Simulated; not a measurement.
Input

```yaml
crystal:
  lattice:
    - [3.6077339075, 0.0, 0.0]
    - [-1.8038669538, 3.124389214, 0.0]
    - [0.0, 0.0, 11.5767159892]
  atoms:
    - { symbol: "Y", position: [0.0, 0.0, 0.0] }
    - { symbol: "Y", position: [0.0, 0.0, 0.5] }
    - { symbol: "Y", position: [0.3333333333, 0.6666666667, 0.25] }
    - { symbol: "Y", position: [0.6666666667, 0.3333333333, 0.75] }
hamiltonian:
  xc: pbe
  pseudopotentials:
    kind: paw
    paw:
      "Y": "pseudopotentials/Y.paw"
basis:
  ecutwfc: 420
  fft_grid_basis: typed
kpoints:
  mp_grid: { grid: [13, 13, 4], shift: [0, 0, 0] }
magnetization:
  spin_polarized: false
scf:
  occupations: { method: fermi_dirac, width: 0.1 }
```

and its output:

```
Engine: dft, x86_64-unknown-linux-gnu
Pseudopotentials: kind: paw
Pseudopotential: Y, paw, valence charge 11, recommended cutoff 420 eV (normal) 
Functional definition: PBE
  parameter kappa = 0.804
  parameter beta = 0.06672455060314922
  exchange = pbe_x(kappa = kappa, mu = beta*pi^2/3)
  correlation = pbe_c(beta = beta)
Crystal: 4 atoms, lattice volume = 130.492 Å³
Basis set: ecut = 420 eV, 2487 PW (Γ)
Bands: 27, of which v1, the nominal top of the filled ones, is band 22 counted from 1 (21 counted from 0)
Symmetry: 24 space group operations
Space group: P63/mmc (ITA 194), of the structure as read, at distance tolerance 5.1e-5 Å
k-points: 63 of 676
Non-local potential: Y, projectors of the file, l = 0: 3, l = 1: 2, l = 2: 2, l = 3: 1
PAW form: soft (Blöchl's): semilocal exchange-correlation on the pseudo side does not see the compensation charge
PAW one-centre angular grid: Y, 590 points (default); XC on 64 Gauss nodes
Initial density: superposition of atomic densities (neutral atoms: chi_scale 0, normalization atom), corrected by the library's trained network
Initial wavefunctions: pseudopotential atomic-orbital guess
Functional: x = pbe(κ = 0.804, μ = 0.2195149727645171), c = pbe(β = 0.06672455060314922)
SCF iter   1: F=—  HF=-15394.749124 eV  |F-HF|=—  |Δ(HF+E_count)|=         —  Δρ=1.41e-3  dr2=2.55e-3  ethr=1.77e-3  ⟨swp⟩=4.5  Hψ=14613  notcnv=0
automatic band count: the SCF goes on with 32 bands, as 27 were too few: the levels above may hold too much charge
SCF iter   2: F=—  HF=-15394.747436 eV  |F-HF|=—  |Δ(HF+E_count)|=   1.69e-3  Δρ=8.32e-4  dr2=6.10e-4  ethr=5.79e-6  ⟨swp⟩=2.2  Hψ=3518  notcnv=0
SCF iter   3: F=—  HF=-15394.747898 eV  |F-HF|=—  |Δ(HF+E_count)|=   4.63e-4  Δρ=2.11e-4  dr2=5.54e-5  ethr=1.39e-6  ⟨swp⟩=2.0  Hψ=2393  notcnv=0
SCF iter   4: F=—  HF=-15394.747916 eV  |F-HF|=—  |Δ(HF+E_count)|=   1.74e-5  Δρ=5.02e-5  dr2=3.10e-6  ethr=1.26e-7  ⟨swp⟩=2.1  Hψ=2303  notcnv=0
iter 5 did not close the SCF: its close was put off for the readings that it lacked (scf_convergence_deferred on its scf_iter line)
SCF iter   5: F=-15394.747916 eV  HF=-15394.747916 eV  |F-HF|=2.95e-8  |Δ(HF+E_count)|=   1.47e-7  Δρ=8.75e-6  dr2=8.44e-8  ethr=7.04e-9  ⟨swp⟩=2.6  Hψ=3158  notcnv=0
SCF iter   6: F=-15394.747916 eV  HF=-15394.747916 eV  |F-HF|=4.66e-10  |Δ(HF+E_count)|=   3.68e-8  Δρ=1.65e-6  dr2=3.47e-9  ethr=1.92e-10  ⟨swp⟩=1.0  Hψ=4673  notcnv=0
SCF 1 converged in 6 iterations: F = -15394.747916 eV  dr2 = 3.47e-9
SCF converged after 6 iterations
Free energy (F): -15394.747916 eV
Harris-Foulkes:  -15394.747916 eV  (|F-HF|=4.66e-10)
Internal energy: -15394.529287 eV  (E = F + TS)
E sigma→0 (E₀):  -15394.638602 eV
Entropy (-TS):   -0.218629 eV (-54.657 meV/atom)
Fermi energy:    9.441943 eV
--- Per-component energies (eV) ---
  E_band       = -482.675034
  E_kinetic    = 1218.472837
  E_local      = -2447.136720  (includes V_loc(G=0)·N_el)
  E_nonlocal   = 200.756339
  E_hartree    = 776.225997
  E_xc         = -691.653697
  E_vxc        = -794.044086  (∫ρ·V_xc dr)
  E_paw        = -11301.490228  (= ΣΔE_a)
  E_vpaw       = -213.173629  (= ΣTr[D̂ρ^β])
  E_aug_tail   = 0.000014  (compensation charges beyond the density's cutoff)
  E_ewald      = -3149.703829
  E_smearing   = -0.218629  (= −TS)
  E_closure    = -0.000000  (closes the sum)
  Σ components = -15394.747916   (vs F -15394.747916, Δ=0.00e0)
```

Launched by

```sh
dft run input.yaml --threads 1 --pin off --max-ram 3584MiB --backend cpu --events-out ev --progress --plain --runs-dir out
```

On 1 thread of Intel(R) Xeon(R) Platinum 8259CL CPU @ 2.50GHz (Skylake/Cascade Lake) (shared host) this took about 19 s of wall time and 16 s of CPU time.
